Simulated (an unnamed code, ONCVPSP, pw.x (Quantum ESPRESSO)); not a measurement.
# silicon (Si): does the ONCV potential hold in the solid?

ONCVPSP 4.0.1.1 (patched build) input, shortened (lines: element, Z, core and valence counts, functional; n l f; lmax; l rc ep ncon nbas qcut; lloc lpopt rc5 dvloc0; l nproj debl; icmod fcfact rcfact), PBE, scalar-relativistic:

```
  Si 14.00    3    2        4      upf
    1    0    2.00
    2    0    2.00
    2    1    6.00
    3    0    2.00
    3    1    2.00
    2
    0    1.85    0.00    4    7    2.70
    1    1.85    0.00    4    8    4.70
    2    2.50    0.08    4    8    3.90
    1    5    1.85    0.00
    0    2    1.50
    1    0    0.70
    2    2    3.10
    3    2.50    1.80
```

Atomic tests: cutoffs needed: 26 Ha and 34 Ha (the cutoffs (Ha) at which the residual kinetic energy of the hardest occupied pseudo-wave falls to 1 and 0.1 mHa per electron); ghost test: no bound ghost flagged; no localised positive-energy state flagged; largest excitation error: -247 meV (all-electron minus pseudo) for 3s1 3p0, out of 4 test configurations.

Crystal test: diamond Si in pw.x 7.5, no spin, 8³ k-points, Fermi–Dirac smearing 0.01 Ry, cutoffs 80/320 Ry. The reference is all-electron LAPW (unnamed code) with the same functional, mesh and smearing; V0 and B0 come from Birch–Murnaghan fits to the pressures at five volumes. Errors are pseudo minus all-electron; Δ is the rms difference of the E(V) curves that follow from these fits, minima aligned, over ±6 % about the mean V0. Mesh and smearing are coarse, so the numbers serve the comparison and aren't converged zero-temperature values; the lattice is a test structure that the element need not adopt.

| V (Å³/atom) | P all-electron (GPa) | P pseudo (GPa) |
| --- | --- | --- |
| 19.440 | 5.01 | 4.91 |
| 19.951 | 2.31 | 2.16 |
| 20.463 | -0.05 | -0.25 |
| 20.975 | -2.12 | -2.36 |
| 21.486 | -3.93 | -4.20 |

All-electron: a0 = 5.469 Å (V0 = 20.45 Å³/atom), B0 = 88.5 GPa.

Pseudopotential: mean pressure error (GPa): -0.19; a0 (Å): 5.465; a0 error (%): -0.07; B0 error (%): +3.0; Δ (meV/atom): 0.9. The largest radius (2.50 bohr) exceeds half the bond length (2.24 bohr), so the spheres overlap, which is one possible source of error among others.

Task: At the middle volume, how do free energy and pressure move when the wave cutoff is lowered (ecutrho kept at four times it)?

Result:

```tsv
cutoff (Ry)	shift of F (meV/atom)	shift of P (GPa)
36	+87.7	+0.00
48	+63.2	-0.99
64	+10.6	-0.56
```

The run at the middle volume (29 k-points, 7 iterations) took about 31 s on one core of a shared host (Neoverse-N1, 64 threads, 124 GiB, load 56).
